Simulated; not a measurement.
## Energy ranking of Y2Ta2F structures

Computed with DFT PBE, scalar-relativistic, plane waves, PAW. Settings: cutoff 420 eV, Γ-centred meshes spaced at most about 0.3 Å⁻¹, and about 0.25 Å⁻¹ or finer for metals (2π included), Gaussian smearing. Cells run with spin keep no moment; the others have no spin polarisation.

The zero of energy is the elements' standard structures at the same level (F₂ as a molecule); no fitted shifts are applied.

These are static total energies at zero pressure. Only the structures computed here compete, so a lower one can exist. These runs have no spin–orbit coupling, which can matter for Ta. A magnetic state wasn't ruled out in cells without spin, among them I4/mmm, P4/mmm.

Invented guesses were relaxed alike, and ends that match in structure were merged. ΔE counts from the first row. Coordination counts Ta or Y atoms around F (for each partner element, those within 1.25 times its shortest distance or 1.15 times the sum of covalent radii, where it is the nearest in units of that sum or under 1.3). The ends were matched against large subsets of the Crystallography Open Database and the Materials Project, so a missing match doesn't prove that a structure is unreported.

| # | reached from | type and space group | atoms | Å³/atom | coordination | ΔE (meV/atom) | gap on mesh (eV) | in databases |
| --- | --- | --- | --- | --- | --- | --- | --- | --- |
| 1 | Sr2ZnSb2 type (P-6m2) | P-6m2 (No. 187) | 5 | 23.0 | F 3 | 0 | 0.00 | no match |
| 2 | CeSi2Ag2 type (I4/mmm) | I4/mmm (No. 139) | 5 | 24.2 | F 2 | 181 | 0.00 | no match |
| 3 | random cell | P4/mmm (No. 123) | 5 | 41.1 | F 2 | 313 | 0.00 | no match |

The lowest: Space group P-6m2 (No. 187), hexagonal, a = 3.514 Å, c = 10.753 Å. Around Y lie 3 Ta at 3.16 Å, 6 Y at 3.51 Å, 3 F at 3.58 Å and 3 Ta at 3.58 Å; Ta on its first site is surrounded by 6 Y at 3.16 Å and 6 Ta at 3.51 Å; Ta on its second site has 3 F at 2.03 Å, 6 Ta at 3.51 Å and 6 Y at 3.58 Å; around F lie 3 Ta at 2.03 Å, 6 F at 3.51 Å and 6 Y at 3.58 Å. Its energy over the elements is +0.24 eV/atom. The separate elements lie lower, so it is unstable against them. An observed structure of this formula, if there is one, may be missing.

```xyz
5
Lattice="3.5137 0.0000 0.0000 -1.7569 3.0430 0.0000 0.0000 0.0000 10.7531" Properties=species:S:1:pos:R:3 pbc="T T T"
Y     0.0000    2.0286    7.8001
Y     0.0000    2.0286    2.9530
Ta    1.7569    1.0143    5.3766
Ta    0.0000    0.0000    0.0000
F     1.7569    1.0143    0.0000
```

The second: Space group I4/mmm (No. 139), tetragonal, a = 5.880 Å, c = 6.987 Å. Y is surrounded by 4 Ta at 2.96 Å, 4 F at 3.42 Å, 2 Y at 3.49 Å and 4 Y at 4.16 Å; Ta has 1 F at 2.12 Å, 1 Ta at 2.76 Å and 4 Y at 2.96 Å; F is surrounded by 2 Ta at 2.12 Å and 8 Y at 3.42 Å. Counting Ta or Y atoms around F, the first has F 3 and the second has F 2. Cells relaxed within their symmetry can be saddle points. Some candidate types were left out of the draw beforehand, so a known form may be missing.
